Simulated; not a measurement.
A 12-atom cell of Ti3SiO8 built on tetragonal HfO2 (relaxed group Pmm2) (no longer in that coordination), relaxed with r2SCAN: the symmetry is Pmm2 (No. 25, orthorhombic); conventional cell a = 3.639 Å, b = 5.878 Å, c = 6.048 Å, 10.78 Å³ an atom. Ti has 6 O at 1.79–2.19 Å and 2 Ti at 2.91–2.97 Å; Ti has 6 O at 1.81–2.29 Å; O has 1 Si at 1.69 Å and 1 Ti at 1.81 Å; O has 1 Si at 1.93 Å and 3 Ti at 1.94–2.29 Å; O has 4 Ti at 1.96–2.16 Å; O has 2 Ti at 1.82 Å; Si has 6 O at 1.69–1.93 Å; O has 2 Si at 1.87 Å and 2 Ti at 2.19 Å (further sites aren't listed). The primitive cell holds 12 atoms in 129.35 Å³. Simulation only: spin-unpolarised, and no claim that this is the phase found in nature.

Computed values: HSE06 (4×4×4) gives a least gap of 4.53 eV and a least direct gap of 4.72 eV. PBEsol's static dielectric constant, on its own cell and averaged over directions, is 17.2.

What is the density?
The cell holds 3 Ti, 8 O, 1 Si: M = 3×47.867 + 8×15.999 + 1×28.085 = 299.68 u in V = 129.35 Å³. ρ = 1.66054 × M/V = 1.66054 × 299.68/129.35 = 3.847 g/cm³, for the static r2SCAN lattice.

At what wavelength does absorption set in by HSE06, excitons left aside?
λ = 1239.84 eV nm/E: 274 nm for the least gap, where it needs phonons and is weak, and 263 nm for direct transitions. That lies in the ultraviolet, so by this gap the crystal is transparent to visible light.

As a gate dielectric 2.5 nm thick, what equivalent oxide thickness and capacitance would it have, with 3.9 for amorphous SiO₂?
EOT = t × 3.9/κ = 2.5 × 3.9/17.2 = 0.57 nm; C/A = ε₀κ/t = 8.854 × 17.2/2.5 = 60.9 fF/µm². This takes the ideal crystal's mean κ, without interface layers; the tensor is anisotropic (5.0, 18.4, 28.4), so an oriented film differs.

The meshes of the hybrids are coarse, so their gaps aren't converged to the digits shown.

For a response run the program warns that the ground state's bands aren't all converged, so ε∞ carries an extra error.

Wall times: PBE band structure (12 atoms), 6.3 s; r2SCAN single point (12 atoms), 8.8 s; PBEsol phonon run, 37 s; r2SCAN relaxation (12 atoms), 44 s; HSE06 single point (12 atoms), 96 s; PBEsol relaxation (12 atoms), 2.1 min; PBE relaxation (12 atoms), 2.4 min. They ran on one NVIDIA H100 GPU, with 2 threads of AMD EPYC 7R13 (Zen 3). The times give a sense of scale, and aren't a controlled comparison. The hosts were shared, so the times are rough. The program was a development build.
